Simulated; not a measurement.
Computed with an electronic-structure code, DFT PBE, scalar-relativistic, plane waves, PAW. All cells share a 420 eV cutoff and Γ-centred k meshes spaced about 0.3 Å⁻¹ or finer (0.25 for metals, 2π included). No spin polarisation in the final relaxations.

These are static total energies at zero pressure. All come from trial cells, and lower structures may exist.

Question: Order these relaxed structures of BeZn2Se3 by energy, lowest first, with the energy over the lowest of them.
A.

```cif
data_structure
_symmetry_space_group_name_H-M 'I-4m2'
_symmetry_Int_Tables_number 119
_cell_length_a 3.9054
_cell_length_b 3.9054
_cell_length_c 16.8111
_cell_angle_alpha 90.000
_cell_angle_beta 90.000
_cell_angle_gamma 90.000
_cell_volume 256.41
loop_
_atom_site_label
_atom_site_type_symbol
_atom_site_symmetry_multiplicity
_atom_site_Wyckoff_symbol
_atom_site_fract_x
_atom_site_fract_y
_atom_site_fract_z
_atom_site_occupancy
Be1 Be 2 a 0.00000 0.00000 0.00000 1
Zn1 Zn 4 e 0.00000 0.00000 0.33864 1
Se1 Se 2 c 0.00000 0.50000 0.25000 1
Se2 Se 4 f 0.50000 0.00000 0.42809 1
```

B.

```cif
data_structure
_symmetry_space_group_name_H-M 'P3m1'
_symmetry_Int_Tables_number 156
_cell_length_a 3.9247
_cell_length_b 3.9247
_cell_length_c 9.6529
_cell_angle_alpha 90.000
_cell_angle_beta 90.000
_cell_angle_gamma 120.000
_cell_volume 128.77
loop_
_atom_site_label
_atom_site_type_symbol
_atom_site_symmetry_multiplicity
_atom_site_Wyckoff_symbol
_atom_site_fract_x
_atom_site_fract_y
_atom_site_fract_z
_atom_site_occupancy
Be1 Be 1 a 0.00000 0.00000 0.00136 1
Zn1 Zn 1 b 0.33333 0.66667 0.32634 1
Zn2 Zn 1 c 0.66667 0.33333 0.67628 1
Se1 Se 1 a 0.00000 0.00000 0.23215 1
Se2 Se 1 c 0.66667 0.33333 0.93254 1
Se3 Se 1 b 0.33333 0.66667 0.58133 1
```

C.

```cif
data_structure
_symmetry_space_group_name_H-M 'Cmc2_1'
_symmetry_Int_Tables_number 36
_cell_length_a 11.7302
_cell_length_b 6.7777
_cell_length_c 6.4194
_cell_angle_alpha 90.000
_cell_angle_beta 90.000
_cell_angle_gamma 90.000
_cell_volume 510.37
loop_
_atom_site_label
_atom_site_type_symbol
_atom_site_symmetry_multiplicity
_atom_site_Wyckoff_symbol
_atom_site_fract_x
_atom_site_fract_y
_atom_site_fract_z
_atom_site_occupancy
Be1 Be 4 a 0.50000 0.34108 0.49973 1
Zn1 Zn 8 b 0.66269 0.83009 0.49652 1
Se1 Se 8 b 0.34467 0.17898 0.61122 1
Se2 Se 4 a 0.50000 0.64346 0.64479 1
```

Answer: C (0 meV/atom), A (15 meV/atom), B (28 meV/atom). Forms: C Be and Zn ordered on wurtzite sites, Cmc2_1; A Be and Zn ordered on zinc blende sites, I-4m2; B Be and Zn ordered on zinc blende sites, P3m1. Counting Se atoms around Be and Zn (those within 1.25 times the shortest such distance or 1.15 times the sum of covalent radii): C has Be 4, Zn 4; A has Be 4, Zn 4; B has Be 4, Zn 4.

With atoms moved at random, Cmc2_1 came back. Without a clear test, and held by symmetry: I-4m2 and P3m1.

Some structure types and database cells were kept out of the candidates from the start, so a known form may be missing.

Run times: 6 of the runs behind this (PBE cell relaxation; inputs of 6 to 12 atoms) needed 8.7 s to 2.7 min of wall time each (median 35 s), on one thread of AMD EPYC 9R45 (Zen 5). Launch command: `dft run input.yaml --threads 1 --pin off --max-ram 2560MiB --backend cpu --events-out ev --progress --plain --runs-dir out`. The hosts were shared, and the program was a development build.
